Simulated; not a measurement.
## GeSO: a layer's gap in an electric field

A free-standing slab of GeSO, 3 atoms in a cell of 3.171 × 3.171 Å, 2.37 Å thick (1T type), built from a prototype, its stability not tested in these runs. The program: PBE+D3(BJ), PAW, 420 eV, 15×15×1 mesh. A field x is applied in the vacuum along the normal, positive from the S side to the O side, atoms held; the gap is the least over mesh and band path.

```tsv
x (V/Å)	gap y (eV)
-0.20	0.559
0.10	0.588
0.20	0.597
0.35	?
```

Fit y = E0 + c1 x + c2 x² to the other rows, say what c1 and c2 tell, and predict the missing gap.

As many rows as coefficients, so the curve passes through them. y = 0.5787 + 0.09500 x − 0.01667 x². The linear term, 0.095 eV per V/Å, needs a layer whose two sides differ, so that the two edge states have their centres apart along the normal; the quadratic term, 2 meV at the largest field, is too small for rows at 1 meV to fix. At x = 0.35 the fit asked for gives 0.610 eV. The run gave 0.610 eV, the same to the digits shown. The form still works here, 37 % of the fitted range beyond its end.

Semilocal functionals give gaps under the measured ones; changes of the gap mostly carry over better.

Cost: 4 timed runs behind this (PBE+D3(BJ) single point; inputs of 3 atoms) took 25 s of wall time each, on one thread (processor not recorded). The program was a development build.
